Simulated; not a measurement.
## Stability test of a RbCu cell

Method: DFT PBE, scalar-relativistic, plane waves, PAW. Cutoff 420 eV; k points 6×6×6 on the computed 2-atom cell (Γ-centred); Gaussian smearing, width 0.02 eV; no spin polarisation.

The cell below (2 atoms, R-3m (No. 166)) is relaxed within its symmetry. It is a trial structure, and others of RbCu can lie lower.

```
Rb Cu
1.0
     2.52208    1.45612    4.11925
    -2.52208    1.45612    4.11925
     0.00000   -2.91225    4.11925
Rb Cu
1 1
Direct
  0.00000 0.00000 0.00000
  0.50000 0.50000 0.50000
```

For the test a repeat of it with 8 atoms was strained at random by about 1.5 %, the atoms were moved at random (σ = 0.15 Å), and all was relaxed without symmetry on a coarse k mesh with 0.1 eV smearing.

Task: Does it come back?

Result: It returns to Fm-3m (No. 225), within 1 meV/atom of the start's energy. No instability shows in this cell, though one random start can't exclude a very soft mode.

Cost: 3 runs of about 0.73 core-minutes in all, on AMD EPYC 9B45 (Zen 5) (shared hosts).